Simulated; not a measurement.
**Zn7O: from a guess to a relaxed structure**

The calculation used an electronic-structure code, DFT PBE, scalar-relativistic, plane waves, PAW. Cutoff 420 eV, Gaussian smearing, Γ-centred meshes. Cell and atoms relax first on a coarse mesh, the cell is then made exact in the group found at 0.06 to 0.08 Å, and last on a converged mesh; the steps can't lower the symmetry of their start. No spin polarisation.

The guess for Zn7O was proposed by analogy with related compounds (P-3m1, No. 164). Its size is a guess.

```
CELL_PARAMETERS angstrom
2.75000 0.00000 0.00000
-1.37500 2.38157 0.00000
0.00000 0.00000 16.25000
ATOMIC_POSITIONS crystal
Zn 0.66667 0.33333 0.92000
Zn 0.33333 0.66667 0.08000
Zn 0.00000 0.00000 0.22000
Zn 0.33333 0.66667 0.36000
Zn 0.00000 0.00000 0.78000
Zn 0.66667 0.33333 0.64000
Zn 0.00000 0.00000 0.50000
O 0.00000 0.00000 0.00000
```

The zero of energy is the elements' standard structures at the same level (O₂ as a molecule); no fitted shifts are applied.

Question: Where does the relaxation end?

Answer: The symmetry stays P-3m1 (No. 164). The volume per atom grows by 6.8 %, from 13.3 to 14.2 Å³. The shortest distance goes from 2.05 Å (Zn–O) to 2.16 Å (Zn–O). The ratio c/a of the conventional cell changes by a factor of 0.89. Conventional cell: a = 2.928 Å, c = 15.320 Å. Zn on a site of symmetry 3m is surrounded by 3 O at 2.16 Å and 3 Zn at 2.68 Å; Zn on a second site of symmetry 3m is surrounded by 6 Zn at 2.68–2.69 Å and 6 Zn at 2.93 Å; Zn on a third site of symmetry 3m is surrounded by 6 Zn at 2.69–2.72 Å and 6 Zn at 2.93 Å; around Zn on a site of symmetry -3m lie 6 Zn at 2.72 Å and 6 Zn at 2.93 Å; O has 6 Zn at 2.16 Å.

```cif
data_structure
_symmetry_space_group_name_H-M 'P 1'
_symmetry_Int_Tables_number 1
_cell_length_a 2.9275
_cell_length_b 2.9275
_cell_length_c 15.3202
_cell_angle_alpha 90.000
_cell_angle_beta 90.000
_cell_angle_gamma 120.000
_cell_volume 113.71
loop_
_atom_site_label
_atom_site_type_symbol
_atom_site_fract_x
_atom_site_fract_y
_atom_site_fract_z
_atom_site_occupancy
Zn1 Zn 0.66667 0.33333 0.91186 1
Zn2 Zn 0.33333 0.66667 0.08814 1
Zn3 Zn 0.00000 0.00000 0.22416 1
Zn4 Zn 0.33333 0.66667 0.36096 1
Zn5 Zn 0.00000 0.00000 0.77584 1
Zn6 Zn 0.66667 0.33333 0.63904 1
Zn7 Zn 0.00000 0.00000 0.50000 1
O1 O 0.00000 0.00000 0.00000 1
```

Question: How does it come out in energy, and is it a metal?

Answer: The energy over the elements is −0.22 eV/atom and the gap on the 12×12×2 mesh of the 8-atom cell is 0 eV (a metal).

The last run used Gaussian smearing of 0.10 eV. Symmetry constrained the relaxation, so the result can be a saddle point. Another cell of the same search, in P3m1, lies 22 meV/atom lower, so this cell isn't the stable form at this level.

Wall times with 8 atoms in the input, where recorded: PBE single point (2 runs), 17 to 19 s each; PBE cell relaxation (3 runs), 57 s to 8.2 min each. They ran on one thread of AMD EPYC (Zen 3). Launch command: `dft run input.yaml --threads 1 --pin off --max-ram 2560MiB --backend cpu --events-out ev --progress --plain --runs-dir out`. This isn't a like-for-like benchmark. The hosts were shared, and the program was a development build.
